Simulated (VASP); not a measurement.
# SnGe7 (P-43m) in VASP: phonons with PBEsol

Aim: the phonons of SnGe7 with PBEsol.

All numbers are computed with VASP 6.6.1; they aren't measurements. Logs are shortened: lines on timing, memory, paths and dates and some standing lists are left out, and cuts for length are marked.

## Step 1: Starting point

Symmetry: P-43m, No. 215, cubic system. Conventional cell: a = 5.790 Å, b = 5.790 Å, c = 5.790 Å, α = 90.00°, β = 90.00°, γ = 90.00°. Around Sn (site symmetry -43m) lie 4 Ge at 2.59 Å. Around Ge (site symmetry -42m) lie 4 Ge at 2.48 Å. Ge (site symmetry 3m) is surrounded by 3 Ge at 2.48 Å and 1 Sn at 2.59 Å.

The cell was built by a generator and needn't be a form met in nature.

## Step 2: Phonons, PBEsol

POSCAR reads:

```
SnGe7
1.0
    5.7895526683      0.0000000000     -0.0000000000
    0.0000000000     -5.7895526683      0.0000000000
   -0.0000000000      0.0000000000     -5.7895526683
  Sn              Ge
     1     7
Direct
     0.0000000000000000    0.5000000000000000    0.5000000000000000
     0.5000000000000000    0.0000000000000000    0.5000000000000000
     0.5000000000000000    0.5000000000000000    1.0000000000000000
     0.0000000000000000    0.0000000000000000    1.0000000000000000
     0.2584679822535942    0.2415320177464057    0.2415320177464057
     0.7415320177464058    0.7584679822535942    0.2415320177464057
     0.7415320177464058    0.2415320177464057    0.7584679822535942
     0.2584679822535942    0.7584679822535942    0.7584679822535942
```

INCAR.step1 reads:

```
SYSTEM = SnGe7
ALGO     = Normal         ! electronic algorithm
EDIFF    = 1E-8           ! SCF threshold, eV
EDIFFG   = -0.002         ! ionic threshold
ENCUT    = 600            ! plane-wave cutoff, eV
GGA      = PS             ! functional
IBRION   = 2              ! ionic algorithm
ISIF     = 3              ! what is computed and relaxed
ISMEAR   = 0              ! smearing method
KPAR     = 2            
LASPH    = .True.         ! aspherical terms in the spheres
LCHARG   = .False.        ! write CHGCAR
LREAL    = .False.        ! projectors in reciprocal space
LWAVE    = .False.        ! write WAVECAR
NELM     = 80             ! most SCF steps
NSW      = 40             ! ionic steps
PREC     = Accurate       ! precision mode
SIGMA    = 0.03           ! smearing width, eV
```

INCAR.step2 reads:

```
SYSTEM = SnGe7
ALGO     = Normal         ! electronic algorithm
EDIFF    = 1E-8           ! SCF threshold, eV
ENCUT    = 600            ! plane-wave cutoff, eV
GGA      = PS             ! functional
IBRION   = 6              ! ionic algorithm
ISIF     = 2              ! what is computed and relaxed
ISMEAR   = 0              ! smearing method
KPAR     = 2            
LASPH    = .True.         ! aspherical terms in the spheres
LCHARG   = .False.        ! write CHGCAR
LREAL    = .False.        ! projectors in reciprocal space
LWAVE    = .False.        ! write WAVECAR
NELM     = 80             ! most SCF steps
NFREE    = 2            
NSW      = 1              ! ionic steps
POTIM    = 0.015          ! step
PREC     = Accurate       ! precision mode
SIGMA    = 0.03           ! smearing width, eV
```

KPOINTS reads:

```
k-points
0
Gamma
  4 4 4
  0 0 0
```

Potentials or basis: VASP PAW PBE potentials, release 64 (Sn_d, Ge_d).

Launch:

```bash
> cat potpaw_PBE.64/Sn_d/POTCAR potpaw_PBE.64/Ge_d/POTCAR > POTCAR
> cp INCAR.step1 INCAR
> mpirun -np 2 vasp_std > vasp.out
> cp CONTCAR POSCAR
> cp INCAR.step2 INCAR
> mpirun -np 2 vasp_std > vasp.out
```

OUTCAR:

```text
SYSTEM = SnGe7
   EDIFF = 1E-8
   ENCUT = 600
   GGA = PS
   IBRION = 6
   ISIF = 2
   ISMEAR = 0
   LASPH = .True.
   LREAL = .False.
   NELM = 80
   NFREE = 2
   NSW = 1
   POTIM = 0.015
   PREC = Accurate

 ion  position               nearest neighbor table
   1  0.000  0.500  0.500-   5 2.59   6 2.59   7 2.59   8 2.59
   2  0.500  0.000  0.500-   5 2.48   6 2.48   7 2.48   8 2.48
   3  0.500  0.500  0.000-   5 2.48   6 2.48   7 2.48   8 2.48
   4  0.000  0.000  0.000-   5 2.48   6 2.48   7 2.48   8 2.48
   5  0.259  0.241  0.241-   2 2.48   3 2.48   4 2.48   1 2.59
   6  0.741  0.759  0.241-   2 2.48   3 2.48   4 2.48   1 2.59
   7  0.741  0.241  0.759-   2 2.48   3 2.48   4 2.48   1 2.59
   8  0.259  0.759  0.759-   2 2.48   3 2.48   4 2.48   1 2.59

  LATTYP: Found a simple cubic cell.
 ALAT       =     5.7924205772

  Lattice vectors:

 A1 = (   5.7924205772,   0.0000000000,   0.0000000000)
 A2 = (   0.0000000000,  -5.7924205772,   0.0000000000)
 A3 = (   0.0000000000,   0.0000000000,  -5.7924205772)

Analysis of symmetry for initial positions (statically):
=====================================================================
 Subroutine PRICEL returns:
 Original cell was already a primitive cell.

 Routine SETGRP: Setting up the symmetry group for a
 simple cubic supercell.

 Subroutine GETGRP returns: Found 24 space group operations
 (whereof  8 operations were pure point group operations)
 out of a pool of 48 trial point group operations.

The static configuration has the point symmetry D_2d.
 The point group associated with its full space group is T_d .

Analysis of symmetry for dynamics (positions and initial velocities):
=====================================================================
 Subroutine PRICEL returns:
 Original cell was already a primitive cell.

 Routine SETGRP: Setting up the symmetry group for a
 simple cubic supercell.

 Subroutine GETGRP returns: Found 24 space group operations
 (whereof  8 operations were pure point group operations)
 out of a pool of 48 trial point group operations.

The dynamic configuration has the point symmetry D_2d.
 The point group associated with its full space group is T_d .

 Subroutine INISYM returns: Found 24 space group operations
 (whereof  8 operations are pure point group operations),
 and found     1 'primitive' translations

----------------------------------------------------------------------------------------

                                     Primitive cell

  volume of cell :     194.3481

  direct lattice vectors                    reciprocal lattice vectors
     5.792420577  0.000000000  0.000000000     0.172639398  0.000000000  0.000000000
     0.000000000 -5.792420577  0.000000000     0.000000000 -0.172639398  0.000000000
     0.000000000  0.000000000 -5.792420577     0.000000000  0.000000000 -0.172639398

  length of vectors
     5.792420577  5.792420577  5.792420577     0.172639398  0.172639398  0.172639398

  position of ions in fractional coordinates (direct lattice)
     0.000000000  0.500000000  0.500000000
     0.500000000  0.000000000  0.500000000
     0.500000000  0.500000000  0.000000000
     0.000000000  0.000000000  0.000000000
     0.258526151  0.241473849  0.241473849
     0.741473849  0.758526151  0.241473849
     0.741473849  0.241473849  0.758526151
     0.258526151  0.758526151  0.758526151

  ion indices of the primitive-cell ions
   primitive index   ion index
                 1           1
                 2           2
                 3           3
                 4           4
                 5           5
                 6           6
[... 55 lines left out ...]
   LSORBIT =      F    spin-orbit coupling
   LASPH  =      T    aspherical Exc in radial PAW
   ENCUT  =  600.0 eV  44.10 Ry    6.64 a.u.  11.57 11.57 11.57*2*pi/ulx,y,z
   NELM   =     80;   NELMIN=  2; NELMDL=  0     # of ELM steps
   EDIFF  = 0.1E-07   stopping-criterion for ELM
   LREAL  =      F    real-space projection
   EDIFFG = 0.1E-06   stopping-criterion for IOM
   NSW    =    133    number of steps for IOM
   IBRION =      6    ionic relax: 0-MD 1-quasi-New 2-CG
   NFREE  =      2    steps in history (QN), initial steepest desc. (CG)
   ISIF   =      2    stress and relaxation
   ISYM   =      2    0-nonsym 1-usesym 2-fastsym
   POTIM  = 0.0150    time-step for ionic-motion
   TEBEG  =    0.0;   TEEND  =   0.0 temperature during run
   PSTRESS=    0.0 pullay stress
   NELECT =     112.0000    total number of electrons
   NUPDOWN=      -1.0000    fix difference up-down
   EMIN   =  10.00;   EMAX   =-10.00  energy-range for DOS
   EFERMI =   0.00;   METHOD = LEGACY
   ISMEAR =     0;   SIGMA  =   0.03  broadening in eV -4-tet -1-fermi 0-gaus
   EFERMI_NEDOS =   21; number of points for ismear=-14 and -15
   IALGO  =     38    algorithm
   IMIX   =      4    mixing-type and parameters
     AMIX     =   0.40;   BMIX     =  1.00
     AMIX_MAG =   1.60;   BMIX_MAG =  1.00
  volume/ion in A,a.u.               =      24.29       163.94
  Fermi-wavevector in a.u.,A,eV,Ry     =   1.362346  2.574461 25.252231  1.855987
  Thomas-Fermi vector in A             =   2.488844
   LORBIT       =      0    0 simple, 1 ext, 2 COOP (PROOUT), +10 PAW based schemes
   GGA     = PS    functional components
   LHFCALC =     F    Hartree Fock is set to
   AEXX    =    0.0000 exact exchange contribution
   IVDW    =     0    specifies the selected vdW correction
   LEPSILON=     F    determine dielectric tensor
   LRPA    =     F    only Hartree local field effects (RPA)
 finite differences with symmetry
 non-spin polarized calculation
 Gauss-broadening in eV      SIGMA  =   0.03
  energy-cutoff  :      600.00
  volume of cell :      194.35
 maximum number of plane-waves:      6530
 NGX is ok and might be reduce to    48
   NGX = 23   NGY = 23   NGZ = 23

--------------------------------------- Ionic step        1  -------------------------------------------

 number of electron     112.0000068 magnetization

 Free energy of the ion-electron system (eV)
  ---------------------------------------------------
  ext. energy  EPLUGINS =         0.00000000
  ---------------------------------------------------
  free energy    TOTEN  =       -38.50899337 eV

  energy without entropy =      -38.50827026  energy(sigma->0) =      -38.50863182

------------------------ aborting loop because EDIFF is reached ----------------------------------------

  FORCE on cell =-STRESS in cart. coord.  units (eV):
  Direction    XX          YY          ZZ          XY          YZ          ZX
  --------------------------------------------------------------------------------------
  -------------------------------------------------------------------------------------
  Total        0.0009457      0.0009457      0.0009457     -0.0000000     -0.0000000     -0.0000000
  in kB        0.0077961      0.0077961      0.0077961     -0.0000000     -0.0000000     -0.0000000
  external PRESSURE =       0.0077961 kB  Pullay stress =       0.0000000 kB
[... 323 lines left out ...]
--------------------------------------- Ionic step        9  -------------------------------------------

 number of electron     112.0000061 magnetization

 Free energy of the ion-electron system (eV)
  ---------------------------------------------------
  ext. energy  EPLUGINS =         0.00000000
  ---------------------------------------------------
  free energy    TOTEN  =       -38.50782289 eV

  energy without entropy =      -38.50711897  energy(sigma->0) =      -38.50747093

 E-fermi :   4.7186     XC(G=0):  -9.9138

 val. band max:        4.7135315135   @ k =   0.5000   0.5000   0.5000
 cond. band min:       4.9049656691   @ k =   0.0000   0.0000   0.0000
 fundamental gap:      0.1914341556
 Fermi energy:         4.7186107645

 k-point     1 :       0.0000    0.0000    0.0000
  band No.  band energies     occupation
      1     -19.9139      2.00000
      2     -19.9126      2.00000
      3     -19.9082      2.00000
      4     -19.8910      2.00000
      5     -19.8832      2.00000
      6     -19.8828      2.00000
[... 1704 lines left out ...]
  FREE ENERGIE OF THE ION-ELECTRON SYSTEM (eV)
  ---------------------------------------------------
  free  energy   TOTEN  =       -38.5078228949 eV

  energy  without entropy=      -38.5071189748  energy(sigma->0) =      -38.50747093

 INTERNAL STRAIN TENSORS FROM DISPLACED ATOMS
 ============================================

 INTERNAL STRAIN TENSOR FOR ION    1 for displacements in x,y,z  (eV/Angst):
          X           Y           Z          XY          YZ          ZX
  --------------------------------------------------------------------------------
  x     0.00000     0.00000     0.00000     0.00000    11.86036     0.00000
  y     0.00000     0.00000     0.00000     0.00000     0.00000    11.86036
  z     0.00000     0.00000     0.00000    11.86036     0.00000     0.00000

 INTERNAL STRAIN TENSOR FOR ION    8 for displacements in x,y,z  (eV/Angst):
          X           Y           Z          XY          YZ          ZX
  --------------------------------------------------------------------------------
  x    -0.51281    -0.69079    -0.69079     0.49269    -9.57813     0.49270
  y     0.69079     0.51281     0.69079    -0.49270     0.49269    -9.57813
  z     0.69079     0.69079     0.51281    -9.57813     0.49270    -0.49269

 Eigenvectors and eigenvalues of the dynamical matrix
 ----------------------------------------------------

   1 f  =    7.988447 THz    50.192890 2PiTHz  266.465893 cm-1    33.037545 meV
             X         Y         Z           dx          dy          dz
      0.000000 -2.896210 -2.896210    -0.162823    0.038745    0.021467
      2.896210  0.000000 -2.896210    -0.394392    0.093848    0.047213
      2.896210 -2.896210  0.000000    -0.394392    0.085210    0.051999
      0.000000  0.000000  0.000000    -0.358095    0.093848    0.051999
      1.497492 -1.398718 -1.398718     0.349632   -0.107162   -0.068009
      4.294928 -4.393702 -1.398718     0.341532   -0.115263   -0.021190
      4.294928 -1.398718 -4.393702     0.335012   -0.053825   -0.082628
      1.497492 -4.393702 -4.393702     0.326912   -0.045724   -0.006571
[... 243 lines left out ...]
  24 f/i=    0.023574 THz     0.148117 2PiTHz    0.786330 cm-1     0.097492 meV
             X         Y         Z           dx          dy          dz
      0.000000 -2.896210 -2.896210     0.135480   -0.407717    0.104698
      2.896210  0.000000 -2.896210     0.103938   -0.312794    0.079170
      2.896210 -2.896210  0.000000     0.103938   -0.308305    0.080323
      0.000000  0.000000  0.000000     0.102446   -0.312794    0.080323
      1.497492 -1.398718 -1.398718     0.102223   -0.311935    0.078754
      4.294928 -4.393702 -1.398718     0.100882   -0.313276    0.082241
      4.294928 -1.398718 -4.393702     0.107445   -0.315011    0.083976
      1.497492 -4.393702 -4.393702     0.106104   -0.313670    0.077018

 ELASTIC MODULI CONTR FROM IONIC RELAXATION (kBar)
 Direction    XX          YY          ZZ          XY          YZ          ZX
 --------------------------------------------------------------------------------
 XX          -2.8705     -2.7854     -2.7854     -0.0000      0.0000     -0.0000
 YY          -2.7854     -2.8705     -2.7854     -0.0000      0.0000      0.0000
 ZZ          -2.7854     -2.7854     -2.8705      0.0000      0.0000     -0.0000
 XY          -0.0000     -0.0000     -0.0000   -313.9624     -0.0000     -0.0000
 YZ           0.0000      0.0000      0.0000     -0.0000   -313.9624      0.0000
 ZX          -0.0000      0.0000      0.0000     -0.0000      0.0000   -313.9624
 --------------------------------------------------------------------------------
```

Wall time 19 min (2 MPI ranks of AMD EPYC 9R45 (Zen 5), shared host); peak memory 0.74 GiB.

Results:

- Relaxed volume: 24.29 Å³/atom
- Relaxed cell: a = 5.792 Å, b = 5.792 Å, c = 5.792 Å, α = 90.00°, β = 90.00°, γ = 90.00°
- Space group after relaxing (to 0.05 Å): P-43m (No. 215)
- Highest phonon frequency at Γ, LO-TO splitting left out: 266 cm⁻¹

Step by step:
```tsv
step	energy change (eV)	largest force (eV/Å)	pressure (GPa)	volume (Å³)
1	0.0000	0.0115	0.10	194.06
2	-0.0001	0.0010	-0.05	194.48
3	-0.0001	0.0044	-0.01	194.36
4	-0.0001	0.0045	0.00	194.35
5	-0.0001	0.0041	0.00	194.36
6	-0.0001	0.0016	0.00	194.35
```

Final structure:
```
Sn Ge
1.0
     5.79242    0.00000    0.00000
     0.00000   -5.79242    0.00000
     0.00000    0.00000   -5.79242
Sn Ge
1 7
Direct
  0.00000 0.50000 0.50000
  0.50000 0.00000 0.50000
  0.50000 0.50000 0.00000
  0.00000 0.00000 0.00000
  0.25853 0.24147 0.24147
  0.74147 0.75853 0.24147
  0.74147 0.24147 0.75853
  0.25853 0.75853 0.75853
```

Phonon frequencies in cm⁻¹ (negative: imaginary):
```
              q point                                                                             frequencies
(0.000, 0.000, 0.000)  -1 -1 -1 62 62 62 72 72 72 210 210 210 214 214 229 246 246 246 247 247 247 266 266 266
```

Caveat: the PAW data sets were made with another functional, which shifts forces and pressure a little.
